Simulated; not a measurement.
**ZrPb$_{2}$O$_{4}$ (Pbam) at 2 levels of theory**

One geometry, relaxed with PBE; plane waves with PAW potentials, scalar-relativistic. No spin polarisation. Gaps are the least over mesh and band path; pressure is positive in compression.

```
CELL_PARAMETERS angstrom
7.05774 0.00000 0.00000
0.00000 10.12271 0.00000
0.00000 0.00000 3.35664
ATOMIC_POSITIONS crystal
Zr 0.50000 0.50000 0.00000
Zr 0.00000 0.00000 0.00000
Pb 0.04100 0.68726 0.50000
Pb 0.95900 0.31274 0.50000
Pb 0.45900 0.18726 0.50000
Pb 0.54100 0.81274 0.50000
O 0.65273 0.68082 0.00000
O 0.34727 0.31918 0.00000
O 0.34528 0.57724 0.50000
O 0.65472 0.42276 0.50000
O 0.15273 0.81918 0.00000
O 0.84727 0.18082 0.00000
O 0.84528 0.92276 0.50000
O 0.15472 0.07724 0.50000
```

```tsv
level	cutoff (eV)	k mesh	gap (eV)	pressure (GPa)
PBE	420	4×4×8	1.62	0.0
```

Question: What comes out on the same cell with r2SCAN?

Answer:
```
 level  cutoff (eV)  k mesh  gap (eV)  pressure (GPa)
r2SCAN          500   4×4×8      1.93            -3.1
```

Spin-orbit coupling matters for the bands of heavy elements and is left out.

The structure comes from a proposed guess; another structure or a mixture of phases may lie lower.

Wall time of the runs with 14 atoms in the input, where recorded: PBE single point, 4.1 min; PBE cell relaxation (2 runs), 2.5 to 7.2 min each; r2SCAN single point, 6.8 min. They ran on one thread of Intel Xeon Platinum 8488C (Sapphire Rapids). The times give a sense of scale, and aren't a controlled comparison. The hosts were shared, and the program was a development build.
